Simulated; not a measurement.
All numbers below come from DFT PBE, scalar-relativistic, plane waves, PAW. All cells share a 420 eV cutoff and Γ-centred k meshes spaced at most about 0.3 Å⁻¹ (about 0.25 or finer for metals, 2π included). No spin polarisation.

Energies over the elements count from the elements' standard structures at the same level (N₂ as a molecule), with no fitted energy shifts.

These are static total energies at zero pressure. The comparison covers the computed candidates alone.

A search for Mg3ZrN gave 9 distinct relaxed structures. Coordination counts Mg or Zr atoms around N (for each partner element, those within 1.25 times its shortest distance or 1.15 times the sum of covalent radii, where it is the nearest in units of that sum or under 1.3; a plus sign parts groups by distance over the sum of covalent radii). Cells relaxed within their symmetry can be saddle points.

Q: What is the best candidate for Mg3ZrN?

A: The one with space group P4/nmm (No. 129), reached from: a cell proposed by chemical analogy. It has a = 3.235 Å, c = 17.703 Å, 18.5 Å³/atom, no gap on the mesh. Mg on its first site has 1 N at 2.28 Å, 8 Mg at 3.13–3.23 Å and 4 Zr at 3.24 Å; around Mg on its second site lie 12 Mg at 3.17–3.23 Å; Zr is surrounded by 5 N at 2.23–2.29 Å, 8 Zr at 3.18–3.23 Å and 4 Mg at 3.24 Å; N has 5 Zr at 2.23–2.29 Å and 1 Mg at 2.28 Å; 1 more site not described. Its energy over the elements is −0.61 eV/atom. It lies below the elements, which doesn't yet make it stable against other compounds or structures. An observed structure of this formula, if there is one, may be missing.

```
Mg Zr N
1.0
     3.23468    0.00000    0.00000
     0.00000    3.23468    0.00000
     0.00000    0.00000   17.70331
Mg Zr N
6 2 2
Direct
  0.50000 0.00000 0.80768
  0.00000 0.50000 0.19232
  0.50000 0.00000 0.56268
  0.00000 0.50000 0.43732
  0.00000 0.50000 0.68671
  0.50000 0.00000 0.31329
  0.00000 0.50000 0.93752
  0.50000 0.00000 0.06248
  0.50000 0.00000 0.93643
  0.00000 0.50000 0.06357
```

Q: How much higher is the P4/mmm structure with 21.4 Å³/atom and coordination N 2 (reached from: random cell)?

A: 1.37 eV/atom. It has no gap on its mesh.

Q: How much higher is the P6mm structure with 30.7 Å³/atom and coordination N 1+1 (reached from: random cell)?

A: 0.92 eV/atom. It has no gap on its mesh.
